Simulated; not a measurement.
input.yaml

```yaml
crystal:
  lattice:
    - [2.8165118176, 0.0, 0.0]
    - [0.0, 2.8165118176, 0.0]
    - [0.0, 0.0, 2.8165118176]
  atoms:
    - { symbol: Cr, position: [0.0, 0.0, 0.0], spin: 0.367, spin_axis: [0, 0, 1] }
    - { symbol: Cr, position: [0.5, 0.5, 0.5], spin: -0.367, spin_axis: [0, 0, 1] }
hamiltonian:
  xc: pbesol
  pseudopotentials:
    kind: paw_fr
    paw:
      Cr: "pseudopotentials/Cr.paw"
basis:
  ecutwfc: 420
  fft_grid_basis: typed
kpoints:
  mp_grid: { grid: [11, 11, 11], shift: [0, 0, 0] }
magnetization:
  noncollinear: true
  spin_orbit: true
scf:
  occupations: { method: fermi_dirac, width: 0.05 }
```

and its output:

```
Warning: the record states the generating functional pbe (its physics header spells it `PBE`), which answers neither for hamiltonian.xc's functional nor for the pbesol family's — results may be inconsistent (PPs are generated against a specific XC)
Engine: dft, x86_64-unknown-linux-gnu
Pseudopotentials: kind: paw_fr
Pseudopotential: Cr, paw_fr, valence charge 14, recommended cutoff 420 eV (normal) 
Functional definition: PBEsol
  exchange = pbesol_x
  correlation = pbesol_c
Crystal: 2 atoms, lattice volume = 22.343 Å³
Basis set: ecut = 420 eV, 461 PW (Γ)
Bands: 36, of which v1, the nominal top of the filled ones, is band 28 counted from 1 (27 counted from 0)
Symmetry: 16 space group operations + 16 with time reversal
Magnetic group: BNS 128.410 (UNI 1070), of the structure as read, at distance tolerance 2.8e-5 Å
k-points: 126 of 1331
Projection manifold: j_resolved (fully-relativistic pseudo-atomic orbitals)
Non-local potential: Cr, projectors of the file, l = 0: 3, l = 1: 4, l = 2: 6, l = 3: 2
PAW form: soft (Blöchl's): semilocal exchange-correlation on the pseudo side does not see the compensation charge
PAW frozen core: Cr, regenerated for the run's functional, and the local potential with it (the file was generated under x = pbe(κ = 0.804, μ = 0.2195149727645171), c = pbe(β = 0.06672455060314922))
PAW one-centre angular grid: Cr, 590 points (default); XC on 64 Gauss nodes
Initial density: superposition of atomic densities (chi_scale 0.1, normalization cell)
Starting moments: Σ|m| = 0.734 μB on 2 of 2 sites
Initial wavefunctions: pseudopotential atomic-orbital guess
Functional: x = pbesol(κ = 0.804, μ = 0.12345679012345678), c = pbesol(β = 0.046)
SCF iter   1: F=—  HF=-6702.247877 eV  |F-HF|=—  |Δ(HF+E_count)|=         —  Δρ=2.59e-1  dr2=1.20e1  dr2_m=6.35e-2  ethr=3.10e-3  |M|=4.46e-17 ∫|m|=4.22e-1 μB  |m|>n=0.0e0 m-floor=0.0e0 τ_xc=0.0e0 mc-row=0.0e0  β_m=0.30  ⟨swp⟩=6.1  Hψ=20179  notcnv=0
SCF iter   2: F=—  HF=-6699.679577 eV  |F-HF|=—  |Δ(HF+E_count)|=    2.57e0  Δρ=1.41e-1  dr2=3.72e0  dr2_m=2.16e-2  ethr=3.10e-3  |M|=5.46e-17 ∫|m|=4.57e-1 μB  |m|>n=0.0e0 m-floor=0.0e0 τ_xc=5.6e-6 mc-row=0.0e0  β_m=0.30  ⟨swp⟩=2.6  Hψ=9696  notcnv=0  defer=122
SCF iter   3: F=—  HF=-6698.686745 eV  |F-HF|=—  |Δ(HF+E_count)|=   9.93e-1  Δρ=3.79e-2  dr2=8.73e-2  dr2_m=1.57e-3  ethr=3.10e-3  |M|=1.98e-17 ∫|m|=5.40e-1 μB  |m|>n=0.0e0 m-floor=0.0e0 τ_xc=1.0e-5 mc-row=0.0e0  β_m=0.30  ⟨swp⟩=2.8  Hψ=9473  notcnv=0  defer=120
SCF iter   4: F=—  HF=-6698.642091 eV  |F-HF|=—  |Δ(HF+E_count)|=   4.47e-2  Δρ=2.21e-2  dr2=8.68e-2  dr2_m=2.37e-3  ethr=3.12e-4  |M|=2.48e-18 ∫|m|=5.14e-1 μB  |m|>n=0.0e0 m-floor=0.0e0 τ_xc=1.6e-5 mc-row=0.0e0  β_m=0.30  ⟨swp⟩=3.0  Hψ=10153  notcnv=0  defer=12
SCF iter   5: F=—  HF=-6698.616130 eV  |F-HF|=—  |Δ(HF+E_count)|=   2.60e-2  Δρ=3.53e-3  dr2=1.34e-3  dr2_m=6.36e-4  ethr=3.10e-4  |M|=1.74e-17 ∫|m|=5.28e-1 μB  |m|>n=0.0e0 m-floor=0.0e0 τ_xc=2.0e-5 mc-row=0.0e0  β_m=1.00  ⟨swp⟩=3.1  Hψ=9046  notcnv=0  defer=12
SCF iter   6: F=—  HF=-6698.620447 eV  |F-HF|=—  |Δ(HF+E_count)|=   4.32e-3  Δρ=1.87e-3  dr2=4.81e-4  dr2_m=2.38e-5  ethr=4.77e-6  |M|=1.74e-17 ∫|m|=5.36e-1 μB  |m|>n=0.0e0 m-floor=0.0e0 τ_xc=3.8e-5 mc-row=0.0e0  β_m=1.00  ⟨swp⟩=2.0  Hψ=8505  notcnv=0  defer=12
SCF iter   7: F=—  HF=-6698.623530 eV  |F-HF|=—  |Δ(HF+E_count)|=   3.08e-3  Δρ=5.35e-4  dr2=3.30e-5  dr2_m=6.16e-6  ethr=1.72e-6  |M|=7.44e-18 ∫|m|=5.40e-1 μB  |m|>n=0.0e0 m-floor=0.0e0 τ_xc=4.2e-5 mc-row=0.0e0  β_m=1.00  ⟨swp⟩=2.0  Hψ=9048  notcnv=0  defer=12
...
SCF iter  14: F=-6698.623521 eV  HF=-6698.623521 eV  |F-HF|=3.46e-7  |Δ(HF+E_count)|=   2.17e-6  Δρ=1.77e-4  dr2=1.24e-9  dr2_m=1.60e-6  ethr=6.77e-11  |M|=7.69e-17 ∫|m|=5.56e-1 μB  |m|>n=0.0e0 m-floor=0.0e0 τ_xc=4.4e-5 mc-row=0.0e0  β_m=0.01  ⟨swp⟩=3.0  Hψ=10134  notcnv=0
SCF iter  15: F=-6698.623522 eV  HF=-6698.623521 eV  |F-HF|=5.08e-7  |Δ(HF+E_count)|=   5.65e-7  Δρ=1.64e-4  dr2=1.90e-8  dr2_m=1.38e-6  ethr=4.42e-12  |M|=4.96e-18 ∫|m|=5.58e-1 μB  |m|>n=0.0e0 m-floor=0.0e0 τ_xc=4.4e-5 mc-row=0.0e0  β_m=0.87  ⟨swp⟩=3.5  Hψ=12385  notcnv=0
SCF iter  16: F=-6698.623528 eV  HF=-6698.623527 eV  |F-HF|=3.79e-7  |Δ(HF+E_count)|=   6.11e-6  Δρ=1.71e-4  dr2=2.69e-9  dr2_m=1.50e-6  ethr=4.42e-12  |M|=2.73e-17 ∫|m|=5.72e-1 μB  |m|>n=0.0e0 m-floor=0.0e0 τ_xc=4.6e-5 mc-row=0.0e0  β_m=0.02  ⟨swp⟩=4.0  Hψ=13712  notcnv=0
SCF iter  17: F=-6698.623534 eV  HF=-6698.623535 eV  |F-HF|=8.40e-7  |Δ(HF+E_count)|=   7.91e-6  Δρ=1.68e-4  dr2=1.64e-6  dr2_m=1.44e-6  ethr=4.42e-12  |M|=1.49e-17 ∫|m|=5.90e-1 μB  |m|>n=0.0e0 m-floor=0.0e0 τ_xc=4.8e-5 mc-row=0.0e0  β_m=0.01  ⟨swp⟩=4.4  Hψ=13879  notcnv=0
SCF iter  18: F=-6698.623542 eV  HF=-6698.623541 eV  |F-HF|=5.90e-7  |Δ(HF+E_count)|=   6.06e-6  Δρ=1.33e-4  dr2=7.17e-7  dr2_m=9.02e-7  ethr=4.42e-12  |M|=8.93e-17 ∫|m|=6.06e-1 μB  |m|>n=0.0e0 m-floor=0.0e0 τ_xc=5.2e-5 mc-row=0.0e0  β_m=0.05  ⟨swp⟩=4.3  Hψ=13328  notcnv=0
SCF iter  19: F=-6698.623566 eV  HF=-6698.623566 eV  |F-HF|=4.39e-7  |Δ(HF+E_count)|=   2.43e-5  Δρ=9.44e-5  dr2=8.76e-8  dr2_m=4.57e-7  ethr=4.42e-12  |M|=1.51e-16 ∫|m|=6.75e-1 μB  |m|>n=0.0e0 m-floor=0.0e0 τ_xc=6.4e-5 mc-row=0.0e0  β_m=0.35  ⟨swp⟩=1.0  Hψ=19313  notcnv=0
SCF iter  20: F=-6698.623575 eV  HF=-6698.623575 eV  |F-HF|=4.44e-8  |Δ(HF+E_count)|=   9.67e-6  Δρ=9.05e-5  dr2=4.31e-7  dr2_m=4.20e-7  ethr=4.42e-12  |M|=6.70e-17 ∫|m|=7.92e-1 μB  |m|>n=0.0e0 m-floor=0.0e0 τ_xc=8.8e-5 mc-row=0.0e0  β_m=0.45  ⟨swp⟩=5.8  Hψ=17410  notcnv=0
SCF iter  21: F=-6698.623578 eV  HF=-6698.623578 eV  |F-HF|=3.37e-8  |Δ(HF+E_count)|=   3.02e-6  Δρ=1.89e-5  dr2=1.47e-8  dr2_m=1.83e-8  ethr=4.42e-12  |M|=1.49e-17 ∫|m|=7.47e-1 μB  |m|>n=0.0e0 m-floor=0.0e0 τ_xc=7.8e-5 mc-row=0.0e0  β_m=0.72  ⟨swp⟩=1.0  Hψ=18919  notcnv=0
SCF iter  22: F=-6698.623578 eV  HF=-6698.623578 eV  |F-HF|=6.93e-9  |Δ(HF+E_count)|=   2.24e-7  Δρ=1.04e-5  dr2=1.49e-8  dr2_m=1.69e-9  ethr=4.42e-12  |M|=7.44e-18 ∫|m|=7.55e-1 μB  |m|>n=0.0e0 m-floor=0.0e0 τ_xc=8.0e-5 mc-row=0.0e0  β_m=0.81  ⟨swp⟩=4.0  Hψ=13620  notcnv=0
SCF iter  23: F=-6698.623578 eV  HF=-6698.623578 eV  |F-HF|=3.20e-10  |Δ(HF+E_count)|=   2.45e-8  Δρ=6.72e-6  dr2=1.21e-9  dr2_m=2.31e-9  ethr=4.42e-12  |M|=2.48e-18 ∫|m|=7.60e-1 μB  |m|>n=0.0e0 m-floor=0.0e0 τ_xc=8.1e-5 mc-row=0.0e0  β_m=0.81  ⟨swp⟩=4.0  Hψ=12995  notcnv=0  recentre
SCF iter  24: F=-6698.623578 eV  HF=-6698.623578 eV  |F-HF|=2.20e-10  |Δ(HF+E_count)|=   3.02e-8  Δρ=1.80e-6  dr2=4.45e-10  dr2_m=5.97e-11  ethr=4.33e-12  |M|=7.19e-17 ∫|m|=7.57e-1 μB  |m|>n=0.0e0 m-floor=0.0e0 τ_xc=8.0e-5 mc-row=0.0e0  ⟨swp⟩=3.8  Hψ=12565  notcnv=0
at 2 of the mixer's solves, the last at iteration 15, it left a direction of its history that read negative out of its fit and stepped the other way along it
SCF 1 converged in 24 iterations: F = -6698.623578 eV  dr2 = 4.45e-10
SCF converged after 24 iterations
Magnetization: |M| = 0.0000 μB,  M = (-0.0000, +0.0000, -0.0000) μB
Absolute magnetization: 0.7565 μB (∫|m|, with the PAW one-centre terms)
  site 0: m = (+0.0000, -0.0000, +0.3536) μB, |m| = 0.3536 μB  (R = 1.01 Å)
  site 1: m = (-0.0000, +0.0000, -0.3536) μB, |m| = 0.3536 μB  (R = 1.01 Å)
Free energy (F): -6698.623578 eV
Harris-Foulkes:  -6698.623578 eV  (|F-HF|=2.20e-10)
Internal energy: -6698.613180 eV  (E = F + TS)
E sigma→0 (E₀):  -6698.618379 eV
Entropy (-TS):   -0.010399 eV (-5.199 meV/atom)
Fermi energy:    20.043899 eV
--- Per-component energies (eV) ---
  E_band       = -269.830595
  E_kinetic    = 688.894259
  E_local      = -2291.914247  (includes V_loc(G=0)·N_el)
  E_nonlocal   = 160.230639
  E_hartree    = 1004.325400
  E_xc         = -279.269504
  E_vxc        = -357.894112  (∫ρ·V_xc dr)
  E_paw        = -2334.449998  (= ΣΔE_a)
  E_vpaw       = -477.797317  (= ΣTr[D̂ρ^β])
  E_aug_tail   = 0.000748  (compensation charges beyond the density's cutoff)
  E_ewald      = -3646.751825
  E_core_change = 0.321348  (= ΣΔE_core)
  E_smearing   = -0.010399  (= −TS)
  E_closure    = -0.000000  (closes the sum)
  Σ components = -6698.623578   (vs F -6698.623578, Δ=0.00e0)
```

Cost: a run of the calculation behind this (2 atoms in its input) took 21 s of wall time on 4 threads (processor not recorded). The program was a development build.
